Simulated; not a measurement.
The calculation used DFT PBE, scalar-relativistic, plane waves, PAW. All cells share a 420 eV cutoff and Γ-centred k meshes spaced at most about 0.3 Å⁻¹ (about 0.25 or finer for metals, 2π included). No spin polarisation.

All energies are static (0 K, no zero-point motion).

Problem. Which of these relaxed structures of HfGe₃ is the lowest in energy?
A. Space group Fm-3m (No. 225), cubic, a = 6.781 Å. Hf is surrounded by 8 Ge at 2.94 Å and 6 Ge at 3.39 Å; around Ge on a site of symmetry m-3m lie 8 Ge at 2.94 Å and 6 Hf at 3.39 Å; around Ge on a site of symmetry -43m lie 4 Ge at 2.94 Å, 4 Hf at 2.94 Å and 6 Ge at 3.39 Å.
B. Space group Pmmn (No. 59), orthorhombic, a = 5.152 Å, b = 5.575 Å, c = 5.133 Å. Around Hf lie 8 Ge at 2.79–2.99 Å and 4 Ge at 3.21 Å; Ge on a site of symmetry m is surrounded by 1 Ge at 2.65 Å, 5 Ge at 2.85–2.93 Å, 2 Hf at 2.92–2.99 Å, 2 Hf at 3.21 Å and 2 Ge at 3.27 Å; Ge on a site of symmetry mm2 has 4 Hf at 2.79–2.82 Å, 4 Ge at 2.87–2.91 Å and 4 Ge at 3.27 Å.
C. Space group P6_3/mmc (No. 194), hexagonal, a = 4.565 Å, c = 9.215 Å. Hf has 3 Ge at 2.64 Å, 2 Ge at 2.85 Å and 6 Ge at 3.17 Å; Ge on a site of symmetry 3m is surrounded by 1 Hf at 2.85 Å, 3 Ge at 2.85 Å, 3 Hf at 3.17 Å and 3 Ge at 3.17 Å; Ge on a site of symmetry -6m2 has 3 Hf at 2.64 Å and 6 Ge at 3.17 Å.
D. Space group P6_3/mmc (No. 194), hexagonal, a = 5.745 Å, c = 5.218 Å. Around Hf lie 6 Ge at 2.87 Å and 6 Ge at 3.07 Å; around Ge lie 4 Ge at 2.82–2.93 Å, 2 Hf at 2.87 Å, 2 Hf at 3.07 Å and 4 Ge at 3.11 Å.

Solution. B. The next of these, D, lies 72 meV/atom higher. Forms: B Pmmn; D Ni3Sn (D0_19) type, P6_3/mmc; C P6_3/mmc; A BiF3 (D0_3) type, Fm-3m. Counting Ge atoms around Hf (those within 1.25 times the shortest such distance or 1.15 times the sum of covalent radii, 1.27 where that leaves under three; a plus sign parts nearer from farther groups): B has Hf 12; D has Hf 12; C has Hf 5+6; A has Hf 8+6. All come from invented guesses.

These runs have no spin–orbit coupling, which can matter for Hf. Cells relaxed within their symmetry can be saddle points. Some structure types and database cells were kept out of the candidates from the start, so a known form may be missing.
